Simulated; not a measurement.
Structures of CaNb₂: which is lowest?

Plane-wave DFT with scalar-relativistic PAW potentials, cutoff 420 eV, Γ-centred meshes chosen by cell and gap, Gaussian smearing with energies taken to zero width. Every cell was relaxed (cell and atoms) in a run of its own, within the symmetry of its start. Functional: PBE.

Relaxed structures (starts from databases or built by putting these elements on another compound's sites):
A. P6/mmm, 3 atoms in the computed cell, a = 4.947 Å, c = 3.056 Å; sites (symmetry × multiplicity) Ca 6/mmm × 1, Nb -6m2 × 2; start: built
B. P4_2/nmc, 6 atoms in the computed cell, a = 3.509 Å, c = 12.742 Å; sites (symmetry × multiplicity) Ca -4m2 × 2, Nb 2mm. × 4; start: built

Task: Rank them by energy. Could pressure change the order?

Result:
| structure | group | E − E(lowest) (meV/atom) | V (Å³/atom) | gap on mesh (eV) |
| --- | --- | --- | --- | --- |
| A | P6/mmm | 0.0 | 21.58 | 0.00 |
| B | P4_2/nmc | 222 | 26.15 | 0.00 |

A is lowest, 222 meV/atom under B. The lowest is also the densest of these, so pressure wouldn't bring one of the others in at first order. Other structures may lie lower than all of these, and vibrations aren't counted.

Time and hardware: of two timed runs behind this (PBE cell relaxation; inputs of 3 to 6 atoms), the shorter took 53 s of wall time and the longer 1.9 min, on one thread of Intel Xeon Platinum 8375C (Ice Lake). The hosts were shared with other jobs. The program was a development build.
